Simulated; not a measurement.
Pressure against volume in CdTe₃

The cell was found from a structure generator's guess, not taken from experiment.

The calculation used DFT PBE, scalar-relativistic, plane waves, PAW. Plane waves to 420 eV, an 8×8×8 mesh through Γ for the 4-atom cell and 0.10 eV Gaussian smearing; no spin polarisation.

```
CELL_PARAMETERS angstrom
-3.13254 3.13254 3.13254
3.13254 -3.13254 3.13254
3.13254 3.13254 -3.13254
ATOMIC_POSITIONS crystal
Cd 0.00000 0.00000 0.00000
Te 0.50000 0.00000 0.50000
Te 0.00000 0.50000 0.50000
Te 0.50000 0.50000 0.00000
```

The cell was set to several volumes, with shape and atoms relaxed at each where symmetry leaves them free. Pressure is positive in compression, and energies count from the lowest row. No row has a gap on its mesh.

| row | V (Å³/atom) | P (GPa) | ΔE (meV/atom) |
| --- | --- | --- | --- |
| 1 | 27.050 | 8.13 | 81.9 |
| 2 | 27.972 | 5.53 | 42.9 |
| 3 | 28.895 | ? | ? |
| 4 | 29.817 | 1.51 | 4.0 |
| 5 | 30.739 | -0.03 | 0.0 |
| 6 | 31.661 | -1.32 | 4.2 |
| 7 | 32.583 | -2.40 | 15.2 |
| 8 | 33.813 | -3.56 | 38.5 |

Question: Find B = −V·ΔP/ΔV from rows 4 and 6 and from rows 1 and 2, and from the two its slope B′ and its value B0 at zero pressure.

Answer: Rows 4 and 6 give −(29.817 + 31.661)/2 × (-1.32 − (1.51))/(31.661 − 29.817) = 47.2 GPa at a mean pressure of 0.09 GPa. Rows 1 and 2 give −(27.050 + 27.972)/2 × (5.53 − (8.13))/(27.972 − 27.050) = 77.6 GPa at a mean pressure of 6.83 GPa. So B′ = (77.6 − 47.2)/(6.83 − (0.09)) = 4.51 and B0 = 47.2 − 4.51 × (0.09) = 46.8 GPa. A third-order Birch–Murnaghan fit to all the energies gives B0 = 47.2 GPa and B′ = 4.8.

Question: Estimate the pressure and energy of row 3.

Answer: From row 5, V0 = 30.739 × (1 + (-0.03)/46.8) = 30.719 Å³/atom. Murnaghan's form P = (B0/B′)·[(V0/V)^B′ − 1] gives (46.8/4.51) × [(30.719/28.895)^4.51 − 1] = 3.30 GPa; the computed pressure is 3.35 GPa, so the estimate is off by -0.05 GPa. The work of compression from row 4, with the mean of the two pressures, gives ΔE = 4.0 + (3.30 + 1.51)/2 × (29.817 − 28.895)/160.2 × 1000 = 17.8 meV/atom (1 eV/Å³ = 160.2 GPa); the computed value is 17.7 meV/atom.

These runs have no spin–orbit coupling, which can matter for Te. All volumes keep the k mesh of the relaxed cell. Symmetry constrained the relaxation, so the result can be a saddle point.

Wall times with 4 atoms in the input, where recorded: PBE single point (7 runs), 3 to 3.6 s each; PBE cell relaxation (2 runs), 11 to 13 s each. They ran on one thread of Intel Xeon 6975P-C (Granite Rapids). Launch command: `dft run input.yaml --threads 1 --pin off --max-ram 2560MiB --backend cpu --events-out ev --progress --plain --runs-dir out`. The times give a sense of scale, and aren't a controlled comparison. The hosts were shared with other jobs. The program was a development build.
